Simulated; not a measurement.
These are results of an electronic-structure code, DFT PBE, scalar-relativistic, plane waves, PAW, not measurements. All cells share a 420 eV cutoff and Γ-centred k meshes spaced at most about 0.3 Å⁻¹ (about 0.25 or finer for metals, 2π included). Spin is collinear in cells that carry moments; the others ran without spin or lost their moments.

Each guess is relaxed in cell and atoms at zero pressure, on a coarse mesh first where it starts far from rest and then on a converged one. The steps can't lower the symmetry of the start, but it can rise. Energies are static (0 K, no zero-point motion).

Two unrelaxed guesses for La2NbO3:

A.

```xyz
6
Lattice="6.0226 0.0000 0.0000 -3.0113 5.2157 0.0000 0.0000 0.0000 3.3235" Properties=species:S:1:pos:R:3 pbc="T T T"
La    0.0000    3.4772    0.0000
La    3.0113    1.7386    0.0000
Nb    0.0000    0.0000    0.0000
O     3.0113    0.0000    1.6618
O    -1.5056    2.6079    1.6618
O     1.5056    2.6079    1.6618
```

B.

```xyz
6
Lattice="2.7172 1.5688 4.5052 -2.7172 1.5688 4.5052 0.0000 -3.1376 4.5052" Properties=species:S:1:pos:R:3 pbc="T T T"
La    0.0000    0.0000   11.8589
La    0.0000    0.0000    1.6567
Nb    0.0000    0.0000    6.7578
O    -1.3586   -0.7844    4.5052
O     1.3586   -0.7844    4.5052
O     0.0000    1.5688    4.5052
```

Question: Do they relax into the same structure? If not, which is lower?

Answer: No. B ends lower, by 30 meV/atom. A: P6/mmm at 17.4 Å³/atom → P6/mmm at 19.5 Å³/atom; B: R-3m at 19.2 Å³/atom → R-3m at 15.9 Å³/atom. Counting O atoms around La and Nb (those within 1.25 times the shortest such distance or 1.15 times the sum of covalent radii, 1.27 where that leaves under three; the shortest distance is added where it exceeds 1.18 times the sum of covalent radii), the end of A has La 6, Nb 12 from 3.6 Å and the end of B has La 3, Nb 6. End of A. Conventional cell: a = 6.440 Å, c = 3.252 Å. Around La lie 6 O at 2.47 Å, 2 La at 3.25 Å, 3 Nb at 3.72 Å and 3 La at 3.72 Å; Nb has 2 Nb at 3.25 Å, 12 O at 3.61 Å and 6 La at 3.72 Å; O is surrounded by 4 La at 2.47 Å, 6 O at 3.22–3.25 Å and 4 Nb at 3.61 Å. End of B. Conventional cell: a = 5.707 Å, c = 10.155 Å. La has 3 O at 2.32 Å, 4 Nb at 3.30–3.33 Å, 4 La at 3.30–3.49 Å and 6 O at 3.34 Å; around Nb lie 6 O at 2.36 Å and 8 La at 3.30–3.33 Å; O is surrounded by 2 La at 2.32 Å and 2 Nb at 2.36 Å.

Ends held by symmetry can be saddle points. Neither end is the lowest form computed: that has space group P-4m2 (No. 115) and lies 256 meV/atom below the better end. In R-3m an odd number of electrons in the primitive cell allows no gap without spin; a larger cell or a magnetic state could open one. A magnetic state wasn't ruled out in cells without spin, among them R-3m. The magnetic state reached may not be the lowest. Some candidate types were left out of the draw beforehand, so a known form may be missing.
